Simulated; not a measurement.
input.yaml

```yaml
crystal:
  lattice:
    - [2.5804935605, 0.0, 0.0]
    - [0.0, 2.5804935605, 0.0]
    - [0.0, 0.0, 2.5804935605]
  atoms:
    - { symbol: Re, position: [0.0, 0.0, 0.0] }
hamiltonian:
  xc: pbe
  pseudopotentials:
    kind: paw
    paw:
      Re: "pseudopotentials/Re.paw"
basis:
  ecutwfc: 420
  fft_grid_basis: typed
kpoints:
  mp_grid: { grid: [6, 6, 6], shift: [0, 0, 0] }
magnetization:
  spin_polarized: false
scf:
  occupations: { method: fermi_dirac, width: 0.1 }
```

Output

```
Engine: dft, x86_64-unknown-linux-gnu
Pseudopotentials: kind: paw
Pseudopotential: Re, paw, valence charge 15, recommended cutoff 420 eV (normal) 
Functional definition: PBE
  parameter kappa = 0.804
  parameter beta = 0.06672455060314922
  exchange = pbe_x(kappa = kappa, mu = beta*pi^2/3)
  correlation = pbe_c(beta = beta)
Crystal: 1 atoms, lattice volume = 17.183 Å³
Basis set: ecut = 420 eV, 341 PW (Γ)
Bands: 12, of which v1, the nominal top of the filled ones, is band 8 counted from 1 (7 counted from 0)
Symmetry: 48 space group operations
Space group: Pm-3m (ITA 221), of the structure as read, at distance tolerance 2.6e-5 Å
k-points: 20 of 216
Non-local potential: Re, projectors of the file, l = 0: 3, l = 1: 2, l = 2: 2, l = 3: 1
PAW form: soft (Blöchl's): semilocal exchange-correlation on the pseudo side does not see the compensation charge
PAW one-centre angular grid: Re, 590 points (default); XC on 64 Gauss nodes
Initial density: superposition of atomic densities (neutral atoms: chi_scale 0, normalization atom), corrected by the library's trained network
Initial wavefunctions: pseudopotential atomic-orbital guess
Functional: x = pbe(κ = 0.804, μ = 0.2195149727645171), c = pbe(β = 0.06672455060314922)
SCF iter   1: F=—  HF=-10866.745131 eV  |F-HF|=—  |Δ(HF+E_count)|=         —  Δρ=7.28e-3  dr2=3.28e-3  ethr=1.77e-3  ⟨swp⟩=5.0  Hψ=1317  notcnv=0
SCF iter   2: F=—  HF=-10866.745048 eV  |F-HF|=—  |Δ(HF+E_count)|=   8.29e-5  Δρ=4.12e-3  dr2=1.08e-3  ethr=2.19e-5  ⟨swp⟩=1.4  Hψ=418  notcnv=0
SCF iter   3: F=—  HF=-10866.745098 eV  |F-HF|=—  |Δ(HF+E_count)|=   5.05e-5  Δρ=3.98e-4  dr2=2.25e-5  ethr=7.21e-6  ⟨swp⟩=1.0  Hψ=238  notcnv=0
SCF iter   4: F=—  HF=-10866.745095 eV  |F-HF|=—  |Δ(HF+E_count)|=   3.68e-6  Δρ=1.10e-4  dr2=4.54e-7  ethr=1.50e-7  ⟨swp⟩=2.2  Hψ=337  notcnv=0
iter 5 did not close the SCF: its close was put off for the readings that it lacked (scf_convergence_deferred on its scf_iter line)
SCF iter   5: F=-10866.745095 eV  HF=-10866.745095 eV  |F-HF|=1.75e-8  |Δ(HF+E_count)|=   2.11e-7  Δρ=1.78e-5  dr2=2.74e-8  ethr=3.02e-9  ⟨swp⟩=2.2  Hψ=377  notcnv=0
SCF iter   6: F=-10866.745095 eV  HF=-10866.745095 eV  |F-HF|=5.86e-10  |Δ(HF+E_count)|=   8.47e-9  Δρ=4.02e-6  dr2=1.03e-9  ethr=1.83e-10  ⟨swp⟩=1.0  Hψ=717  notcnv=0
SCF 1 converged in 6 iterations: F = -10866.745095 eV  dr2 = 1.03e-9
SCF converged after 6 iterations
Free energy (F): -10866.745095 eV
Harris-Foulkes:  -10866.745095 eV  (|F-HF|=5.86e-10)
Internal energy: -10866.705721 eV  (E = F + TS)
E sigma→0 (E₀):  -10866.725408 eV
Entropy (-TS):   -0.039373 eV (-39.373 meV/atom)
Fermi energy:    20.787268 eV
--- Per-component energies (eV) ---
  E_band       = -129.303730
  E_kinetic    = 539.005844
  E_local      = -954.328599  (includes V_loc(G=0)·N_el)
  E_nonlocal   = 51.300002
  E_hartree    = 340.398901
  E_xc         = -402.221687
  E_vxc        = -301.857734  (∫ρ·V_xc dr)
  E_paw        = -8659.685835  (= ΣΔE_a)
  E_vpaw       = -144.220423  (= ΣTr[D̂ρ^β])
  E_aug_tail   = -0.000068  (compensation charges beyond the density's cutoff)
  E_ewald      = -1781.174278
  E_smearing   = -0.039373  (= −TS)
  E_closure    = -0.000000  (closes the sum)
  Σ components = -10866.745095   (vs F -10866.745095, Δ=0.00e0)
```

Command:

```sh
dft run input.yaml --threads 4 --pin off --max-ram 8192MiB --backend cpu --events-out ev --progress --plain --runs-dir out
```

On 4 threads of Intel(R) Xeon(R) Platinum 8375C CPU @ 2.90GHz (Ice Lake) (shared host) this took about 0.27 s of wall time and 0.47 s of CPU time, with 0.28 GiB at the peak.
